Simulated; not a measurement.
Computed with DFT PBE, scalar-relativistic, plane waves, PAW. All cells share a 420 eV cutoff and Γ-centred k meshes spaced about 0.3 Å⁻¹ or finer (0.25 for metals, 2π included). No spin polarisation.

Temperature and zero-point effects are left out.

Two forms of Si4Br3 were relaxed alike.

A.

```
Si Br
1.0
     7.86019    0.00000    0.00000
    -3.93009    6.80712    0.00000
     0.00000    0.00000    8.63291
Si Br
8 6
Cartesian
  1.9732 1.1392 8.2852
  5.8870 1.1392 8.2852
  3.9301 4.5287 8.2852
  3.9301 2.2690 0.3545
  1.9569 5.6679 0.3477
  0.0000 2.2784 0.3477
  -1.9569 5.6679 0.3477
  0.0000 4.5381 8.2784
  1.9414 1.1209 6.0209
  5.9188 1.1209 6.0209
  3.9301 4.5654 6.0209
  1.9887 5.6862 2.6120
  0.0000 2.2418 2.6120
  -1.9887 5.6862 2.6120
```

B.

```
Si Br
1.0
     3.94774    0.00000    0.00000
    -1.97387    3.41885    0.00000
     0.00000    0.00000   29.69500
Si Br
8 6
Direct
  0.33333 0.66667 0.36318
  0.00000 0.00000 0.33904
  0.00000 0.00000 0.66096
  0.66667 0.33333 0.63682
  0.33333 0.66667 0.06504
  0.66667 0.33333 0.93496
  0.00000 0.00000 0.03996
  0.00000 0.00000 0.96004
  0.33333 0.66667 0.43891
  0.00000 0.00000 0.26331
  0.00000 0.00000 0.73669
  0.66667 0.33333 0.56109
  0.33333 0.66667 0.14070
  0.66667 0.33333 0.85930
```

Question: Which form is favoured at zero pressure, and by what margin per atom?

Answer: B is lower, by 199 meV/atom. A has space group P-3m1 (No. 164), 33.0 Å³/atom and no gap on its mesh; B has space group P-3m1 (No. 164), 28.6 Å³/atom and a gap of 1.02 eV. Counting Br atoms around Si (those within 1.25 times the shortest such distance or 1.15 times the sum of covalent radii; a plus sign parts nearer from farther groups; the shortest distance is added where it is long for a bond; a slash parts the counts of unlike sites), A has Si 1/3+6 from 3.8 Å and B has Si 1/3 from 3.8 Å. A and B both hold Si–Si nets. In A, Si on a site of symmetry m has 1 Br at 2.26 Å and 3 Si at 2.37–2.38 Å; around Si on a site of symmetry 3m lie 3 Si at 2.37 Å; around Br lies 1 Si at 2.26 Å. In B, Si on its first site has 1 Br at 2.25 Å and 3 Si at 2.39 Å; around Si on its second site lie 1 Br at 2.25 Å and 3 Si at 2.39 Å; Br on its first site is surrounded by 1 Si at 2.25 Å; 4 more sites not described. Both come from trial cells of a structure search.

No dispersion correction is applied, so the spacing and binding between layers, chains or molecules are poorly described (P-3m1 at 33.0 Å³/atom, P-3m1 at 28.6 Å³/atom), and this can change margins and order among such cells. Kohn–Sham gaps at this level usually fall short of measured ones. With atoms moved at random, B came back. A had no clear such test and can be a saddle point.

The preference for B comes down to how bromine is shared among the silicon atoms. In A, every layer is a buckled silicon sheet with bromine on three quarters of its atoms; the rest have only three Si neighbours and one unpaired electron each. B avoids this by separating into two kinds of layer: fully brominated SiBr sheets and Si2Br slabs, in which two silicon sheets are joined by Si–Si bonds and capped with bromine on the outside. All its silicon is thus four-coordinate and electron-precise, which accounts for the gap of 1.02 eV between bonding and antibonding states.

The margin of 199 meV/atom probably reflects mainly the extra Si–Si bonding in B rather than packing of the layers. The missing gap in A fits partly filled dangling-bond states, but isn't firm evidence of a metal: such narrow states are prone to local moments, and magnetic order could open a gap and lower A's energy, narrowing the margin.

Wall time of the runs, where recorded: PBE cell relaxation (2 runs, 14 atoms), 3.2 to 5.2 min each on one thread; PBE phonon run, 16 min on 3 threads. They ran on Arm Neoverse V2. Launch command of the longest: `dft run input.yaml --threads 3 --pin off --max-ram 7680MiB --backend cpu --events-out ev --progress --plain --runs-dir out`. The times give a sense of scale, and aren't a controlled comparison. The hosts were shared, and the program was a development build.
